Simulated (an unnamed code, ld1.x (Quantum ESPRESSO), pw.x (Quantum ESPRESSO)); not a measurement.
# boron: does the TM potential hold in the solid?

```
Element                 : boron
Generator               : ld1.x (Quantum ESPRESSO) 7.5
Type                    : norm-conserving Troullier–Martins (Kleinman–Bylander form)
Functional              : LDA (PW92)
Relativity              : scalar-relativistic
Frozen core             : [He]
Valence charge          : 3
Reference configuration : 2s2 2p0.5 (charge +0.5)
Partial waves           : 2s (bound): rc 1.15 bohr; 3d channel at 0.35 Ry: rc 2.20 bohr; 2p (bound): rc 2.50 bohr
Local potential         : the p channel
Core correction         : Bessel-smoothed model core inside 1.10 bohr
```

Atomic tests: cutoffs needed: 21 Ry and 60 Ry (the cutoffs (Ry, on a coarse ladder) from which the occupation-weighted sum of valence levels, in a spherical-Bessel basis at the reference potential, stays within 10 and 1 mRy of its value at 400 Ry); ghost test: no extra level below or beside the all-electron valence levels (s, d, p, f tested) (spherical-Bessel basis up to 400 Ry, 20 bohr box); largest excitation error: +83 meV (all-electron minus pseudo) for 2s1 2p0, out of 7 test configurations.

Crystal test: sc B in pw.x 7.5, no spin, 17³ k-points, Fermi–Dirac smearing 0.01 Ry, cutoffs 75/300 Ry. The reference is all-electron LAPW (unnamed code) with the same functional, mesh and smearing; V0 and B0 come from Birch–Murnaghan fits to the pressures at five volumes. Errors are pseudo minus all-electron; Δ is the rms difference of the E(V) curves that follow from these fits, minima aligned, over ±6 % about the mean V0. Mesh and smearing are coarse, so the numbers serve the comparison and aren't converged zero-temperature values; the lattice is a test structure that the element need not adopt.

All-electron: a0 = 1.865 Å (V0 = 6.49 Å³/atom), B0 = 249.7 GPa.

Question: How far does the potential miss the all-electron equation of state?

Answer: mean pressure error (GPa): +9.92; a0 (Å): 1.890; a0 error (%): +1.33; B0 error (%): -6.1; Δ (meV/atom): 13.9. The largest radius (2.50 bohr) exceeds half the bond length (1.77 bohr), so the spheres overlap, which is one possible source of error among others. This is a poor potential for the solid.

```json
{"V (Å³/atom)": "6.193", "P all-electron (GPa)": "12.68", "P pseudo (GPa)": "23.56"}
{"V (Å³/atom)": "6.356", "P all-electron (GPa)": "5.37", "P pseudo (GPa)": "15.76"}
{"V (Å³/atom)": "6.519", "P all-electron (GPa)": "-1.14", "P pseudo (GPa)": "8.77"}
{"V (Å³/atom)": "6.682", "P all-electron (GPa)": "-6.94", "P pseudo (GPa)": "2.50"}
{"V (Å³/atom)": "6.845", "P all-electron (GPa)": "-12.11", "P pseudo (GPa)": "-3.11"}
```

Question: At the middle volume, how do free energy and pressure move when the wave cutoff is lowered (ecutrho kept at four times it)?

Answer:

```tsv
cutoff (Ry)	shift of F (meV/atom)	shift of P (GPa)
34	+25.1	-0.01
45	+17.5	-0.60
60	+4.2	-0.46
```

The run at the middle volume (165 k-points, 4 iterations) took about 2.7 s on one core of a shared host (Neoverse-V1, 32 threads, 247 GiB, load 17).
